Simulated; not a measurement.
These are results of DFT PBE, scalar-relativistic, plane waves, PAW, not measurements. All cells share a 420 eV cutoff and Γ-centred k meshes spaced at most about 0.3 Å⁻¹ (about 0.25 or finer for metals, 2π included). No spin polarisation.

Each guess is relaxed in cell and atoms at zero pressure, on a coarse mesh first where it starts far from rest and then on a converged one. The steps can't lower the symmetry of the start, but it can rise. Energies are static (0 K, no zero-point motion).

Two unrelaxed guesses for SrB2:

Guess 1.

```xyz
3
Lattice="0.0000 2.8430 2.8430 2.8430 0.0000 2.8430 2.8430 2.8430 0.0000" Properties=species:S:1:pos:R:3 pbc="T T T"
Sr    4.2644    4.2644    4.2644
B     1.4215    1.4215    1.4215
B     2.8430    2.8430    2.8430
```

Guess 2.

```xyz
3
Lattice="5.0688 0.0000 0.0000 -2.5344 4.3897 0.0000 0.0000 0.0000 3.1040" Properties=species:S:1:pos:R:3 pbc="T T T"
Sr    0.0000    0.0000    0.0000
B     2.5344    1.4632    2.0693
B     0.0000    2.9265    1.0346
```

Question: Which guess leads to the lower structure, and by how much?

Answer: Guess 2 ends lower, by 1.00 eV/atom. Guess 1: F-43m at 15.3 Å³/atom → F-43m at 16.2 Å³/atom; Guess 2: P-3m1 at 23.0 Å³/atom → P6/mmm (AlB2 type) at 13.9 Å³/atom. Counting B atoms around Sr (those within 1.25 times the shortest such distance or 1.15 times the sum of covalent radii; a plus sign parts nearer from farther groups), the end of guess 1 has Sr 4+6 and the end of guess 2 has Sr 12. The end of guess 2 holds B–B nets (shortest 1.91 Å); in the end of guess 1 the shortest B–B distance is 2.51 Å. End of guess 1. Conventional cell: a = 5.798 Å. Sr has 4 B at 2.51 Å and 6 B at 2.90 Å; around B on its first site lie 4 B at 2.51 Å and 6 Sr at 2.90 Å; B on its second site has 4 B at 2.51 Å and 4 Sr at 2.51 Å. End of guess 2. Conventional cell: a = 3.305 Å, c = 4.417 Å. Sr is surrounded by 12 B at 2.92 Å and 6 Sr at 3.30 Å; B is surrounded by 3 B at 1.91 Å and 6 Sr at 2.92 Å.

Cells without such a test can be saddle points. Shaken at random and relaxed again, the end of guess 2 falls into a cell with space group Cmmm (No. 65), 275 meV/atom lower and the lowest form computed, so it is a saddle point or a shallow minimum. Even the lowest of the cells shown lies +0.18 eV/atom against the elements. Some types were kept out of the candidates beforehand, so the set may lack a known form.
